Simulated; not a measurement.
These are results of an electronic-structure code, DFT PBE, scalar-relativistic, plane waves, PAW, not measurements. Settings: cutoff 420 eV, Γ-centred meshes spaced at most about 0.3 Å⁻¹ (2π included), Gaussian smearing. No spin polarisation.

Temperature and zero-point effects are left out.

**Question.** Order these relaxed structures of Tl3ICl2 by energy, lowest first, with the energy over the lowest of them.
A.

Space group P4/mmm (No. 123). a = 4.039 Å, b = 4.039 Å, c = 12.060 Å, α = 90.00°, β = 90.00°, γ = 90.00°
| atom | site | symmetry | x | y | z |
| --- | --- | --- | --- | --- | --- |
| Tl | 2h | 4mm | 0.5000 | 0.5000 | 0.1854 |
| Tl | 1d | 4/mmm | 0.5000 | 0.5000 | 0.5000 |
| I | 1a | 4/mmm | 0.0000 | 0.0000 | 0.0000 |
| Cl | 2g | 4mm | 0.0000 | 0.0000 | 0.3416 |

B.

Space group P-3m1 (No. 164). a = 4.752 Å, b = 4.752 Å, c = 11.663 Å, α = 90.00°, β = 90.00°, γ = 120.00°
```tsv
atom	site	symmetry	x	y	z
Tl	2d	3m.	0.3333	0.6667	0.3097
Tl	1a	-3m.	0.0000	0.0000	0.0000
I	1b	-3m.	0.0000	0.0000	0.5000
Cl	2d	3m.	0.3333	0.6667	0.8444
```

**Answer.** B (0 meV/atom), A (55 meV/atom). Both come from invented guesses.

Spin–orbit coupling, which can matter for I and Tl, is left out. Cells relaxed within their symmetry can be saddle points. Some candidate types were left out of the draw beforehand, so a known form may be missing.
